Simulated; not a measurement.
The calculation used DFT PBE, scalar-relativistic, plane waves, PAW. All cells share a 420 eV cutoff and Γ-centred k meshes spaced at most about 0.3 Å⁻¹ (about 0.25 or finer for metals, 2π included). No spin polarisation.

Temperature and zero-point effects are left out.

**Question.** Which of these relaxed structures of LiHg is the lowest in energy?
A.

```cif
data_structure
_symmetry_space_group_name_H-M 'R-3m:H'
_symmetry_Int_Tables_number 166
_cell_length_a 3.3121
_cell_length_b 3.3121
_cell_length_c 13.0696
_cell_angle_alpha 90.000
_cell_angle_beta 90.000
_cell_angle_gamma 120.000
_cell_volume 124.17
loop_
_atom_site_label
_atom_site_type_symbol
_atom_site_symmetry_multiplicity
_atom_site_Wyckoff_symbol
_atom_site_fract_x
_atom_site_fract_y
_atom_site_fract_z
_atom_site_occupancy
Li1 Li 3 b 0.33333 0.66667 0.16667 1
Hg1 Hg 3 a 0.00000 0.00000 0.00000 1
```

B.

```cif
data_structure
_symmetry_space_group_name_H-M 'P6_3/mmc'
_symmetry_Int_Tables_number 194
_cell_length_a 4.6794
_cell_length_b 4.6794
_cell_length_c 5.5003
_cell_angle_alpha 90.000
_cell_angle_beta 90.000
_cell_angle_gamma 120.000
_cell_volume 104.30
loop_
_atom_site_label
_atom_site_type_symbol
_atom_site_symmetry_multiplicity
_atom_site_Wyckoff_symbol
_atom_site_fract_x
_atom_site_fract_y
_atom_site_fract_z
_atom_site_occupancy
Li1 Li 2 d 0.33333 0.66667 0.75000 1
Hg1 Hg 2 c 0.33333 0.66667 0.25000 1
```

C.

```cif
data_structure
_symmetry_space_group_name_H-M 'P-3m1'
_symmetry_Int_Tables_number 164
_cell_length_a 3.2952
_cell_length_b 3.2952
_cell_length_c 9.3794
_cell_angle_alpha 90.000
_cell_angle_beta 90.000
_cell_angle_gamma 120.000
_cell_volume 88.20
loop_
_atom_site_label
_atom_site_type_symbol
_atom_site_symmetry_multiplicity
_atom_site_Wyckoff_symbol
_atom_site_fract_x
_atom_site_fract_y
_atom_site_fract_z
_atom_site_occupancy
Li1 Li 2 d 0.66667 0.33333 0.63313 1
Hg1 Hg 2 d 0.33333 0.66667 0.85510 1
```

D.

```cif
data_structure
_symmetry_space_group_name_H-M 'Pm-3m'
_symmetry_Int_Tables_number 221
_cell_length_a 3.3390
_cell_length_b 3.3390
_cell_length_c 3.3390
_cell_angle_alpha 90.000
_cell_angle_beta 90.000
_cell_angle_gamma 90.000
_cell_volume 37.23
loop_
_atom_site_label
_atom_site_type_symbol
_atom_site_symmetry_multiplicity
_atom_site_Wyckoff_symbol
_atom_site_fract_x
_atom_site_fract_y
_atom_site_fract_z
_atom_site_occupancy
Li1 Li 1 b 0.50000 0.50000 0.50000 1
Hg1 Hg 1 a 0.00000 0.00000 0.00000 1
```

**Answer.** D. The next of these, A, lies 119 meV/atom higher. Forms: D caesium chloride type, Pm-3m; A CuPt (L1_1) type, R-3m; C P-3m1; B P6_3/mmc. Counting all near atoms (those within 1.25 times the shortest distance at each site; a plus sign parts nearer from farther groups): D has Li 8+6, Hg 8+6; A has Li 6+6, Hg 6+6; C has Li 3+9, Hg 3+9; B has Li 5, Hg 5. Origin: A, B and C, invented; D, reached from a cell as deposited in COD, among other starts.

Spin–orbit coupling, which can matter for Hg, is left out. Cells relaxed within their symmetry can be saddle points. Some types were kept out of the candidates beforehand, so the set may lack a known form.
